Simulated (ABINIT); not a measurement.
# Mo2C (R-3m) in ABINIT: single point with PBEsol

Aim: the single point of Mo2C with PBEsol.

Everything below comes from runs of ABINIT 10.8.3 (patched build). Logs are shortened: lines on timing, memory, paths and dates and some standing lists are left out, and cuts for length are marked. The log counts tension as positive stress, the text compression.

## (1) Starting point

It takes space group R-3m (No. 166, trigonal). The conventional cell has a = 2.991 Å, b = 2.991 Å, c = 14.493 Å, α = 90.00°, β = 90.00°, γ = 120.00°. Mo (site symmetry 3m) is surrounded by 3 C at 2.12 Å. Around C (site symmetry -3m) lie 6 Mo at 2.12 Å.

The cell was built by a generator and needn't be a form met in nature.

## (2) Single point, PBEsol

Contents of run.abi:

```
# Pseudopotentials
pp_dirpath "./"
pseudos "Mo.upf, C.upf"

# Structure
acell 5.1303066304 5.1303066304 5.1303047023 Angstrom
rprim
     0.2914816029     0.1682862375     0.9416571656
    -0.2914816029     0.1682862375     0.9416571656
     0.0000000000    -0.3365726015     0.9416575195
ntypat 2
znucl 42 6
natom 3
typat 1 1 2
xcart
     0.0000000000     0.0000000000    10.8897277986
     0.0000000000     0.0000000000     3.6032422014
     0.0000000000     0.0000000000     0.0000000000 Angstrom

# Plane-wave basis
ecut 37.0

# k points
kptopt 1
ngkpt 8 8 8
nshiftk 1
shiftk 0.0 0.0 0.0

# Exchange and correlation
ixc -116133

# Bands and occupations
nband 20
occopt 3
tsmear 0.05 eV

# SCF cycle
nstep 100
tolvrs 1.0e-10

# Output
iomode 3
prtwf 0
prteig 0
prtebands 0
prtden 1
prtvha 1
prtvclmb 1
prtpot 1
prtelf 1
```

Potentials or basis: PseudoDojo NC SR PBEsol v0.4.1 standard.

Command:

```
abinit run.abi > log 2>&1
```

run.abo:

```text
.Version 10.8.3 of ABINIT
 Symmetries : space group R-3 m (#166); Bravais hR (rhombohedral)
================================================================================
 Values of the parameters that define the memory need of the present run
     intxc =       0    ionmov =       0      iscf =       7    lmnmax =       6
     lnmax =       6     mgfft =      54  mpssoang =       3    mqgrid =    3001
     natom =       3  nloc_mem =       1    nspden =       1   nspinor =       1
    nsppol =       1      nsym =      12    n1xccc =    2501    ntypat =       2
    occopt =       3   xclevel =       2
       mpw =        2732          nfft =      157464          nkpt =          65
================================================================================
================================================================================

--------------------------------------------------------------------------------
------------- Echo of variables that govern the present computation ------------
--------------------------------------------------------------------------------
 -outvars: echo values of preprocessed input variables --------
            acell      9.6948732593E+00  9.6948732593E+00  9.6948732593E+00 Bohr
              amu      9.59400000E+01  1.20110000E+01
             ecut      3.70000000E+01 Hartree
                       outvar_i_n : Printing only first  50 k-points.
              ixc     -116133
                       outvar_i_n : Printing only first  50 k-points.
         kptrlatt        8    0    0      0    8    0      0    0    8
          kptrlen      4.52139408E+01
            natom           3
            nband          20
            ngfft          54      54      54
             nkpt          65
            nstep         100
             nsym          12
           ntypat           2
                       prtocc : prtvol=0, do not print more k-points.
           occopt           3
        prtebands           0
           prteig           0
           prtelf           1
           prtpot           1
         prtvclmb           1
           prtvha           1
            prtwf           0
            rprim      2.9148131707E-01  1.6828607248E-01  9.4165728352E-01
                      -2.9148067240E-01  1.6828718907E-01  9.4165728352E-01
                      -6.4466491945E-07 -3.3657326155E-01  9.4165728352E-01
          spgroup         166
           tolvrs      1.00000000E-10
           tsmear      1.83746611E-03 Hartree
            typat      1  1  2
                       outvars : Printing only first  50 k-points.
           xangst     -1.7424512332E-16 -2.8669815411E-11  1.0889727799E+01
                      -1.0263662547E-16 -9.4863250959E-12  3.6032422018E+00
                       0.0000000000E+00  0.0000000000E+00  0.0000000000E+00
            xcart     -3.2927556185E-16 -5.4178099207E-11  2.0578603126E+01
                      -1.9395511263E-16 -1.7926556372E-11  6.8091409266E+00
                       0.0000000000E+00  0.0000000000E+00  0.0000000000E+00
             xred      7.5137999999E-01  7.5137999999E-01  7.5137999999E-01
                       2.4862000001E-01  2.4862000001E-01  2.4862000001E-01
                       0.0000000000E+00  0.0000000000E+00  0.0000000000E+00
            znucl       42.00000    6.00000

================================================================================

 chkinp: Checking input parameters for consistency.

================================================================================
== DATASET  1 ==================================================================

--- !DatasetInfo
iteration_state: {dtset: 1, }
dimensions: {natom: 3, nkpt: 65, mband: 20, nsppol: 1, nspinor: 1, nspden: 1, mpw: 2732, }
cutoff_energies: {ecut:  37.0, pawecutdg:  -1.0, }
electrons: {nelect:   3.20000000E+01, charge:   0.00000000E+00, occopt:   3.00000000E+00, tsmear:   1.83746611E-03, }
meta: {optdriver: 0, ionmov: 0, optcell: 0, iscf: 7, paral_kgb: 0, }
...

 Real(R)+Recip(G) space primitive vectors, cartesian coordinates (Bohr,Bohr^-1):
 R(1)=  2.8258744  1.6315121  9.1292480  G(1)=  0.1769368  0.1021540  0.0365127
 R(2)= -2.8258682  1.6315230  9.1292480  G(2)= -0.1769364  0.1021547  0.0365127
 R(3)= -0.0000062 -3.2630351  9.1292480  G(3)= -0.0000004 -0.2043088  0.0365127
 Unit cell volume ucvol=  2.5254012E+02 bohr^3
 Angles (23,13,12)=  3.38932837E+01  3.38932837E+01  3.38932837E+01 degrees

 getcut: wavevector=  0.0000  0.0000  0.0000  ngfft=  54  54  54
         ecut(hartree)=     37.000   => boxcut(ratio)=   2.03521

--- Pseudopotential description ------------------------------------------------
- pspini: atom type   1  psp file is ./Mo.upf
12 -116133 2 -1 1640                          pspcod,pspxc,lmax,lloc,mmax
     nproj     2     2     2

- pspini: atom type   2  psp file is ./C.upf
12 -116133 1 -1 1248                          pspcod,pspxc,lmax,lloc,mmax
     nproj     2     2     0

   1.15996378E+03                                ecore*ucvol(ha*bohr**3)
--------------------------------------------------------------------------------

================================================================================

--- !BeginCycle
iteration_state: {dtset: 1, }
solver: {iscf: 7, nstep: 100, nline: 4, wfoptalg: 0, }
tolerances: {tolvrs: 1.00E-10, }
...

     iter   Etot(hartree)      deltaE(h)  residm     vres2
 ETOT  1  -146.10736196807    -1.461E+02 1.396E-01 6.255E+03
 ETOT  2  -145.97518881029     1.322E-01 1.530E-01 1.091E+04
 ETOT  3  -146.56903274251    -5.938E-01 1.767E-02 1.577E+01
 ETOT  4  -146.57084678357    -1.814E-03 1.811E-02 1.672E+00
 ETOT  5  -146.57091739033    -7.061E-05 2.448E-03 1.560E+00
 ETOT  6  -146.57101710444    -9.971E-05 9.312E-04 2.806E-02
 ETOT  7  -146.57101854888    -1.444E-06 3.592E-04 4.719E-03
 ETOT  8  -146.57101883393    -2.850E-07 3.970E-04 1.063E-05
 ETOT  9  -146.57101883623    -2.300E-09 2.259E-04 1.521E-07
 ETOT 10  -146.57101883637    -1.372E-10 2.493E-04 3.527E-08
 ETOT 11  -146.57101883638    -1.592E-11 1.359E-04 9.331E-09
 ETOT 12  -146.57101883639    -4.064E-12 1.499E-04 2.978E-10
 ETOT 13  -146.57101883639    -1.933E-12 9.614E-05 2.647E-11

 At SCF step   13       vres2   =  2.65E-11 < tolvrs=  1.00E-10 =>converged.

 Compute ELF
--------------------------------------------------------------------------------

 Compute kinetic energy density

 Compute gradient of the electron density
 Electron Localization Function (ELF) [min:0;max:1]
)     Maximum=    8.3853E-01  at reduced coord.    0.6481    0.6667    0.9630
)     Minimum=    1.2136E-06  at reduced coord.    0.0000    0.0000    0.0000
   Integrated=    9.6404E+01

--------------------------------------------------------------------------------
 End of ELF section

 Cartesian components of stress tensor (hartree/bohr^3)
  sigma(1 1)=  2.66825758E-04  sigma(3 2)=  0.00000000E+00
  sigma(2 2)=  2.66825758E-04  sigma(3 1)=  0.00000000E+00
  sigma(3 3)=  2.49010190E-04  sigma(2 1)=  0.00000000E+00

--- !ResultsGS
iteration_state: {dtset: 1, }
comment   : Summary of ground state results
lattice_vectors:
- [  2.8258744,   1.6315121,   9.1292480, ]
- [ -2.8258682,   1.6315230,   9.1292480, ]
- [ -0.0000062,  -3.2630351,   9.1292480, ]
lattice_lengths: [   9.69487,    9.69487,    9.69487, ]
lattice_angles: [ 33.893,  33.893,  33.893, ] # degrees, (23, 13, 12)
lattice_volume:   2.5254012E+02
convergence: {deltae: -1.933E-12, res2:  2.647E-11, residm:  9.614E-05, diffor: null, }
etotal    :  -1.46571019E+02
entropy   :   0.00000000E+00
fermie    :   5.79921557E-01
cartesian_stress_tensor: # hartree/bohr^3
- [  2.66825758E-04,   0.00000000E+00,   0.00000000E+00, ]
- [  0.00000000E+00,   2.66825758E-04,   0.00000000E+00, ]
- [  0.00000000E+00,   0.00000000E+00,   2.49010190E-04, ]
pressure_GPa:  -7.6756E+00
xred      :
- [  7.5138E-01,   7.5138E-01,   7.5138E-01, Mo]
- [  2.4862E-01,   2.4862E-01,   2.4862E-01, Mo]
- [  0.0000E+00,   0.0000E+00,   0.0000E+00,  C]
cartesian_forces: # hartree/bohr
- [ -4.91287966E-19,   8.91580522E-15,  -3.38681278E-03, ]
- [ -2.07080320E-19,  -8.91585806E-15,   3.38681278E-03, ]
- [  6.98368286E-19,   5.28411080E-20,  -0.00000000E+00, ]
force_length_stats: {min:   7.00364509E-19, max:   3.38681278E-03, mean:   2.25787519E-03, }
...

 Integrated electronic density in atomic spheres:
 ------------------------------------------------
 Atom  Sphere_radius  Integrated_density
    1        2.00000         10.50867481
    2        2.00000         10.50867481
    3        2.00000          4.16615325
================================================================================

 ----iterations are completed or convergence reached----

 Mean square residual over all n,k,spin=   21.856E-08; max=  96.139E-06
 reduced coordinates (array xred) for    3 atoms
       0.751379999987      0.751379999987      0.751379999987
       0.248620000013      0.248620000013      0.248620000013
       0.000000000000      0.000000000000      0.000000000000
 rms dE/dt=  2.5245E-02; max dE/dt=  3.0919E-02; dE/dt below (all hartree)
    1       0.030919053868      0.030919053868      0.030919053868
    2      -0.030919053868     -0.030919053868     -0.030919053868
    3       0.000000000000      0.000000000000      0.000000000000

 cartesian coordinates (angstrom) at end:
    1     -0.00000000000000    -0.00000000002867    10.88972779896485
    2     -0.00000000000000    -0.00000000000949     3.60324220176485
    3      0.00000000000000     0.00000000000000     0.00000000000000

 cartesian forces (hartree/bohr) at end:
    1     -0.00000000000000     0.00000000000001    -0.00338681278113
    2     -0.00000000000000    -0.00000000000001     0.00338681278113
    3      0.00000000000000     0.00000000000000    -0.00000000000000
 frms,max,avg= 1.5965589E-03 3.3868128E-03   0.000E+00  0.000E+00  0.000E+00 h/b

 cartesian forces (eV/Angstrom) at end:
    1     -0.00000000000000     0.00000000000046    -0.17415691547923
    2     -0.00000000000000    -0.00000000000046     0.17415691547923
    3      0.00000000000000     0.00000000000000    -0.00000000000000
 frms,max,avg= 8.2098357E-02 1.7415692E-01   0.000E+00  0.000E+00  0.000E+00 e/A
 length scales=  9.694873259319  9.694873259319  9.694873259319 bohr
              =  5.130305987944  5.130305987944  5.130305987944 angstroms
 Fermi (or HOMO) energy (hartree) =   0.57992   Average Vxc (hartree)=  -0.50071
 Eigenvalues (hartree) for nkpt=  65  k points:
 kpt#   1, nband= 20, wtk=  0.00195, kpt=  0.0000  0.0000  0.0000 (reduced coord)
  -1.66826   -1.66335   -0.73272   -0.70551   -0.70551   -0.70148   -0.70148   -0.69907
   0.10957    0.32409    0.41376    0.41376    0.48694    0.52309    0.52309    0.53141
   0.59630    0.59630    0.65112    0.65113
      occupation numbers for kpt#   1
   2.00000    2.00000    2.00000    2.00000    2.00000    2.00000    2.00000    2.00000
   2.00000    2.00000    2.00000    2.00000    2.00000    2.00000    2.00000    2.00000
   0.00027    0.00027    0.00000    0.00000
 prteigrs : prtvol=0 or 1, do not print more k-points.

--- !EnergyTerms
iteration_state     : {dtset: 1, }
comment             : Components of total free energy in Hartree
kinetic             :  4.84315438130398E+01
hartree             :  1.96271769973678E+01
xc                  : -2.26124596732812E+01
Ewald energy        : -1.24026624126129E+02
psp_core            :  4.59318611902386E+00
local_psp           : -8.95354556008942E+01
non_local_psp       :  1.69520880957589E+01
internal            : -1.46570544375114E+02
'-kT*entropy'       : -4.74461273994180E-04
total_energy        : -1.46571018836388E+02
total_energy_eV     : -3.98840060602392E+03
band_energy         : -8.56572516713864E+00
...

 Cartesian components of stress tensor (hartree/bohr^3)
  sigma(1 1)=  2.66825758E-04  sigma(3 2)=  0.00000000E+00
  sigma(2 2)=  2.66825758E-04  sigma(3 1)=  0.00000000E+00
  sigma(3 3)=  2.49010190E-04  sigma(2 1)=  0.00000000E+00

-Cartesian components of stress tensor (GPa)         [Pressure= -7.6756E+00 GPa]
- sigma(1 1)=  7.85028483E+00  sigma(3 2)=  0.00000000E+00
- sigma(2 2)=  7.85028483E+00  sigma(3 1)=  0.00000000E+00
- sigma(3 3)=  7.32613272E+00  sigma(2 1)=  0.00000000E+00

== END DATASET(S) ==============================================================
================================================================================

 -outvars: echo values of variables after computation  --------
            acell      9.6948732593E+00  9.6948732593E+00  9.6948732593E+00 Bohr
           etotal     -1.4657101884E+02
            fcart     -4.9128796617E-19  8.9158052237E-15 -3.3868127811E-03
                      -2.0708032011E-19 -8.9158580648E-15  3.3868127811E-03
                       6.9836828628E-19  5.2841107979E-20 -0.0000000000E+00
            rprim      2.9148131707E-01  1.6828607248E-01  9.4165728352E-01
                      -2.9148067240E-01  1.6828718907E-01  9.4165728352E-01
                      -6.4466491945E-07 -3.3657326155E-01  9.4165728352E-01
           strten      2.6682575807E-04  2.6682575807E-04  2.4901018975E-04
                       0.0000000000E+00  0.0000000000E+00  0.0000000000E+00
           xangst     -1.7424512332E-16 -2.8669815411E-11  1.0889727799E+01
                      -1.0263662547E-16 -9.4863250959E-12  3.6032422018E+00
                       0.0000000000E+00  0.0000000000E+00  0.0000000000E+00
             xred      7.5137999999E-01  7.5137999999E-01  7.5137999999E-01
                       2.4862000001E-01  2.4862000001E-01  2.4862000001E-01
                       0.0000000000E+00  0.0000000000E+00  0.0000000000E+00
 Calculation completed.
```

It took 2.9 min on 1 thread of Intel Xeon 6975P-C (Granite Rapids), shared host; peak memory 0.15 GiB.

What came out:

| Property | Result |
| --- | --- |
| Free energy | -3988.4006 eV |
| Pressure | -7.7 GPa |
| Largest force | 0.174 eV/Å |
| Band gap on the k mesh | none (metal or under the smearing width) |
| Valence electrons inside the program's atomic spheres | Mo 10.51; C 4.17 |

Forces on the atoms (eV/Å):
```
Mo   0.000  0.000 -0.174
Mo   0.000  0.000  0.174
C    0.000  0.000  0.000
```
